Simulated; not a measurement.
All numbers below come from DFT PBE, scalar-relativistic, plane waves, PAW. Cutoff 420 eV, Γ-centred meshes of about 0.25 Å⁻¹ or finer for metals and 0.3 Å⁻¹ for insulators (2π included), Gaussian smearing. No spin polarisation.

These are static total energies at zero pressure.

Two relaxed structures of HfZr2Se4:

A.

Space group Cmmm (No. 65). a = 7.785 Å, b = 10.663 Å, c = 3.784 Å, α = 90.00°, β = 90.00°, γ = 90.00°
```json
{"atom": "Zr", "site": "4f", "symmetry": "..2/m", "x": "0.2500", "y": "0.7500", "z": "0.5000"}
{"atom": "Hf", "site": "2a", "symmetry": "mmm", "x": "0.0000", "y": "0.0000", "z": "0.0000"}
{"atom": "Se", "site": "4i", "symmetry": "m2m", "x": "0.5000", "y": "0.2380", "z": "0.0000"}
{"atom": "Se", "site": "4h", "symmetry": "2mm", "x": "0.2538", "y": "0.0000", "z": "0.5000"}
```

B.

Space group R-3m:H (No. 166). a = 3.840 Å, b = 3.840 Å, c = 39.240 Å, α = 90.00°, β = 90.00°, γ = 120.00°
```tsv
atom	site	symmetry	x	y	z
Zr	6c	3m	0.6667	0.3333	0.9189
Hf	3a	-3m	0.0000	0.0000	0.0000
Se	6c	3m	0.0000	0.0000	0.8796
Se	6c	3m	0.0000	0.0000	0.7058
```

**Question.** Which would you expect to be lower, and how large is the difference?

**Answer.** A is lower, by 147 meV/atom. A has space group Cmmm (No. 65), 22.4 Å³/atom and no gap on its mesh; B has space group R-3m (No. 166), 23.9 Å³/atom and no gap. In A, Zr is surrounded by 6 Se at 2.67–2.72 Å, 4 Zr at 3.78–3.89 Å and 4 Hf at 3.80 Å; Hf is surrounded by 6 Se at 2.74–2.79 Å, 2 Hf at 3.78 Å and 8 Zr at 3.80 Å; around Se on a site of symmetry m2m lie 4 Zr at 2.72 Å and 1 Hf at 2.79 Å; 1 more site not described. In B, Zr is surrounded by 6 Se at 2.70–2.76 Å; around Hf lie 6 Se at 2.70 Å; Se on its first site has 3 Zr at 2.70 Å; 1 more site not described. Both come from trial cells of a structure search, whose lowest cell (C2/m, 22.7 Å³/atom) lies 40 meV/atom below the lower of the two.

No dispersion correction is applied, so the spacing and binding between layers, chains or molecules are poorly described (R-3m), and this can change margins and order among such cells. These runs have no spin–orbit coupling, which can matter for Hf. Trial moments fell under 0.15 μB along the way in Cmmm and R-3m; another start might hold them. Cells relaxed within their symmetry can be saddle points. Some structure types and database cells were kept out of the candidates from the start, so a known form may be missing.

Wall-clock times with 7 atoms in the input, where recorded: PBE single point (2 runs), 2.6 to 2.8 min each; PBE cell relaxation (3 runs), 7.4 to 26 min each. They ran on one thread of Intel Xeon at 2.5 GHz (Skylake/Cascade Lake). Launch command: `dft run input.yaml --threads 1 --pin off --max-ram 2560MiB --backend cpu --events-out ev --progress --plain --runs-dir out`. The times give a sense of scale, and aren't a controlled comparison. The hosts were shared, so the times are rough. The program was a development build.
